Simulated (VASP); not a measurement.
# Mg4H (Pm-3m) in VASP: notebook, part 2 of 2

VASP 6.6.1. The steps go on from the part before.

## 3. Relaxation of cell and atoms, PBE (species swapped into the Mn4N type (Pm-3m, No. 221))

File INCAR:

```
PREC = Accurate ; ENCUT = 600
EDIFF = 1E-7 ; ISMEAR = 0
SIGMA = 0.1 ; LREAL = F
LASPH = T ; NELM = 100
ALGO = Fast ; ISIF = 3
LWAVE = F ; LCHARG = F
GGA = PE ; IBRION = 2
NSW = 100 ; EDIFFG = -0.01
```

File KPOINTS:

```
Automatic mesh
0
Gamma
  8 8 8
```

File POSCAR:

```
Mg4H
1.0
    5.4328274646      0.0000000000      0.0000000000
    0.0000000000      5.4328274646      0.0000000000
    0.0000000000      0.0000000000      5.4328274646
Mg H
4 1
Direct
    0.5000000000      0.5000000000      0.5000000000
    0.0000000000      0.5000000000      0.5000000000
    0.5000000000      0.0000000000      0.5000000000
    0.5000000000      0.5000000000      0.0000000000
    0.0000000000      0.0000000000      0.0000000000
```

Potentials or basis: VASP PAW PBE potentials, release 64 (Mg, H).

Launch:

```bash
$ cat potpaw_PBE.64/Mg/POTCAR potpaw_PBE.64/H/POTCAR > POTCAR
$ mpirun -np 1 vasp_std > vasp.out
```

OUTCAR:

```text
PREC = Accurate
   ENCUT = 600
   EDIFF = 1E-7
   ISMEAR = 0
   LREAL = F
   LASPH = T
   NELM = 100
   ISIF = 3
   GGA = PE
   IBRION = 2
   NSW = 100
   EDIFFG = -0.01

 ion  position               nearest neighbor table
   1  0.500  0.500  0.500-   2 2.72   3 2.72   4 2.72   4 2.72   3 2.72   2 2.72
   2  0.000  0.500  0.500-   1 2.72   1 2.72
   3  0.500  0.000  0.500-   1 2.72   1 2.72
   4  0.500  0.500  0.000-   1 2.72   1 2.72
   5  0.000  0.000  0.000-

  LATTYP: Found a simple cubic cell.
 ALAT       =     5.4328274646

  Lattice vectors:

 A1 = (   5.4328274646,   0.0000000000,   0.0000000000)
 A2 = (   0.0000000000,   5.4328274646,   0.0000000000)
 A3 = (   0.0000000000,   0.0000000000,   5.4328274646)

[... 276 lines left out ...]
 cond. band min:      -0.3445867641   @ k =   0.5000   0.5000   0.1250
 fundamental gap:      0.0256408924
 Fermi energy:        -0.3655770636

 k-point     1 :       0.0000    0.0000    0.0000
  band No.  band energies     occupation
      1      -5.4070      2.00000
      2      -0.9682      2.00000
      3      -0.5558      1.99287
      4      -0.5558      1.99287
      5      -0.5558      1.99287
      6      -0.0165      0.00000
      7      -0.0165      0.00000
      8       3.0892      0.00000
[... 243 lines left out ...]
 k-point    24 :       0.5000    0.3750    0.1250
  band No.  band energies     occupation
      1      -4.2098      2.00000
      2      -2.7424      2.00000
      3      -2.3017      2.00000
      4      -1.3388      2.00000
      5      -0.4324      1.65534
      6       1.1047      0.00000
      7       1.8692      0.00000
      8       1.9323      0.00000

 [... further k-points ...]

------------------------ aborting loop because EDIFF is reached ----------------------------------------

  FORCE on cell =-STRESS in cart. coord.  units (eV):
  Direction    XX          YY          ZZ          XY          YZ          ZX
  --------------------------------------------------------------------------------------
  -------------------------------------------------------------------------------------
  Total       -0.0221238     -0.0221238     -0.0221238      0.0000000      0.0000000     -0.0000000
  in kB       -0.2142723     -0.2142723     -0.2142723      0.0000000      0.0000000     -0.0000000
  external PRESSURE =      -0.2142723 kB  Pullay stress =       0.0000000 kB
[... 20 lines left out ...]
  FREE ENERGIE OF THE ION-ELECTRON SYSTEM (eV)
  ---------------------------------------------------
  free  energy   TOTEN  =        -4.8414286820 eV

  energy  without entropy=       -4.8246581049  energy(sigma->0) =       -4.83304339

 reached required accuracy - stopping structural energy minimisation
```

CONTCAR:

```text
Mg4H
   1.00000000000000
     5.4895253601939098    0.0000000000000000   -0.0000000000000000
     0.0000000000000000    5.4895253601939098   -0.0000000000000000
     0.0000000000000000    0.0000000000000000    5.4895253601939098
  Mg              H
     4     1
Direct
     0.5000000000000000    0.5000000000000000    0.5000000000000000
     0.0000000000000000    0.5000000000000000    0.5000000000000000
     0.5000000000000000    0.0000000000000000    0.5000000000000000
     0.5000000000000000    0.5000000000000000    0.0000000000000000
     0.0000000000000000    0.0000000000000000    0.0000000000000000

  0.00000000E+00  0.00000000E+00  0.00000000E+00
  0.00000000E+00  0.00000000E+00  0.00000000E+00
  0.00000000E+00  0.00000000E+00  0.00000000E+00
  0.00000000E+00  0.00000000E+00  0.00000000E+00
  0.00000000E+00  0.00000000E+00  0.00000000E+00
```

Wall time 2.9 min (1 thread of Intel Xeon Platinum 8375C at 2.90GHz (Ice Lake), shared host); peak memory 0.36 GiB.

What came out:

```
Free energy                            : -4.8414 eV
Relaxed volume                         : 33.09 Å³/atom
Relaxed cell                           : a = 5.490 Å, b = 5.490 Å, c = 5.490 Å, α = 90.00°, β = 90.00°, γ = 90.00°
Space group after relaxing (to 0.05 Å) : Pm-3m (No. 221)
Energy gained by relaxing              : 1.3 meV/atom
Ionic steps                            : 3
Pressure after relaxing                : 0.0 GPa
Band gap on the k mesh                 : none (metal or under the smearing width)
```

The path:
```tsv
step	energy change (eV)	largest force (eV/Å)	pressure (GPa)	volume (Å³)
1	0.0000	0.0000	0.43	160.35
2	-0.0043	0.0000	0.24	162.38
3	-0.0063	0.0000	-0.02	165.43
```

Final structure:
```xyz
5
Lattice="5.4895 0.0000 0.0000 0.0000 5.4895 0.0000 0.0000 0.0000 5.4895" Properties=species:S:1:pos:R:3 pbc="T T T"
Mg    2.7448    2.7448    2.7448
Mg    0.0000    2.7448    2.7448
Mg    2.7448    0.0000    2.7448
Mg    2.7448    2.7448    0.0000
H     0.0000    0.0000    0.0000
```

## 4. Single point, PBE (species swapped into the Mn4N type (Pm-3m, No. 221))

File INCAR:

```
SYSTEM = Mg4H
ALGO = Normal
EDIFF = 1E-6
ENCUT = 520
GGA = PE
ISIF = 2
ISMEAR = 0
LASPH = .TRUE.
LCHARG = .FALSE.
LREAL = .FALSE.
LWAVE = .FALSE.
NBANDS = 12
NELM = 60
PREC = Accurate
SIGMA = 0.1
```

File KPOINTS:

```
k-points
0
G
  4 4 4
  0 0 0
```

POSCAR, as its differences from that of step 3:

```diff
@@ -2,5 +2,5 @@
 1.0
-    5.4328274646      0.0000000000      0.0000000000
-    0.0000000000      5.4328274646      0.0000000000
-    0.0000000000      0.0000000000      5.4328274646
+    4.1351582800      0.0000000000      0.0000000000
+    0.0000000000      4.1351582800      0.0000000000
+    0.0000000000      0.0000000000      4.1351582800
 Mg H
```

Launch:

```bash
$ cat potpaw_PBE.64/Mg/POTCAR potpaw_PBE.64/H/POTCAR > POTCAR
$ mpirun -np 1 vasp_std > vasp.out
```

Run time: 14 s. Hardware: 1 thread of Intel Xeon Platinum 8375C at 2.90GHz (Ice Lake), shared host; peak memory 0.17 GiB.

Results (log left out):

| Item | Value |
| --- | --- |
| Free energy | 3.9611 eV |
| Pressure | 57.1 GPa |
| Band gap on the k mesh | none (metal or under the smearing width) |

Levels at points of the mesh, in eV from the Fermi level:
```csv
k point,band 2,band 3,band 4,band 5,band 6,band 7
"(0.00, 0.00, 0.00)",-1.58,-0.73,-0.73,-0.73,1.55,1.55
"(0.50, 0.00, 0.00)",-5.93,0.26,0.26,0.26,2.14,2.14
"(0.50, 0.50, 0.00)",-4.13,-3.76,-3.76,1.13,2.40,3.17
"(0.50, 0.50, 0.50)",-2.91,-2.28,-2.28,-2.28,-1.14,-1.14
```

Caveat: the k mesh is coarse (spacing up to 0.38 Å⁻¹), so the values aren't converged; the pressure on the cell as given is tens of GPa.

## 5. The runs side by side

```csv
task,cell,k mesh,cutoff (eV),mesh quality,gap on the mesh (eV),pressure (GPa)
single point,"species swapped into the Mn4N type (Pm-3m, No. 221)",8 × 8 × 8,520,not flagged,none,0.0
relaxation of cell and atoms,"relaxed from: species swapped into the Mn4N type (Pm-3m, No. 221)",8 × 8 × 8,600,not flagged,none,0.0
single point,"species swapped into the Mn4N type (Pm-3m, No. 221)",4 × 4 × 4,520,coarse,none,57.1
```

Alike in all rows: level PBE; potentials or basis VASP PAW PBE potentials, release 64 (Mg, H); no spin polarisation; smearing gaussian 0.1 eV.

Caveats: some runs use coarse meshes; the pressure on the cell as given is tens of GPa (some runs).

Absolute energies hang on the potentials; compare differences alone.
